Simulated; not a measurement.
Cd2SeS, ordered on the wurtzite lattice (P3m1) with 4 atoms a cell, relaxed with r2SCAN: 5 runs, each a calculation of independent-particle optics. Space group P3m1 (No. 156), trigonal; conventional cell a = 4.251 Å, c = 6.929 Å, 27.11 Å³ an atom. S is surrounded by 4 Cd at 2.55–2.57 Å; Se is surrounded by 4 Cd at 2.63–2.66 Å; Cd is surrounded by 1 S at 2.55 Å and 3 Se at 2.63 Å; Cd is surrounded by 3 S at 2.57 Å and 1 Se at 2.66 Å. Note: simulated data, non-magnetic, for a generated structure that need not be the stable one.

```xyz
4
Lattice="4.2505 0.0000 0.0000 -2.1253 3.6811 0.0000 0.0000 0.0000 6.9294" Properties=species:S:1:pos:R:3 pbc="T T T"
S     2.1253    1.2270    0.0196
Se    0.0000    2.4541    3.4512
Cd    2.1253    1.2270    4.4015
Cd    0.0000    2.4541    0.7895
```

On meshes this coarse, single peaks can be features of the mesh. No local fields, no excitons; the zone sum runs over the cells of the mesh, and ε∞ includes the bands left out of the spectrum. Up to four peaks are listed, those above 15 % of the tallest and inside the complete range; the four can differ from row to row. Rows marked drawn have settings drawn at random (some not listed).

```
functional  k mesh  broadening (eV)    scissors (eV)  range (eV)  settings  direct gap on the mesh before scissors (eV)  ε∞ xx  ε∞ yy  ε∞ zz  complete up to (eV)  tallest peaks of mean ε₂ (eV)
       PBE   6×6×4              0.1             0.00        0–12    chosen                                         0.74   7.20   7.20   7.20                 12.0            4.05 4.50 6.45 7.45
    r2SCAN   6×6×4              0.1             0.00        0–12    chosen                                         1.21   6.07   6.07   6.12                 12.0            4.95 6.45 6.95 7.90
       PBE   6×6×4              0.1  0.95 (to HSE06)        0–12    chosen                                         0.74   6.02   6.02   6.05                 12.0            5.00 5.45 7.40 8.40
       PBE   6×6×4              0.4             2.50         2–6     drawn                                         0.74   5.00   5.00   5.03                  6.0                           none
    r2SCAN   6×6×2              0.4             0.00        0–20     drawn                                         1.21   6.25   6.25   6.30                 20.0                      5.30 6.80
```

Spin-orbit coupling is left out.

Timing: 5 timed runs behind this (inputs of 4 atoms) took 56 s to 3.2 min of wall time each (median 87 s), on 4 threads of Arm Neoverse V2. Launch command: `dft run input.yaml --threads 4 --pin off --max-ram 3686MiB --backend cpu --events-out ev --progress --plain --runs-dir out`. The hosts were shared with other jobs. The program was a development build.
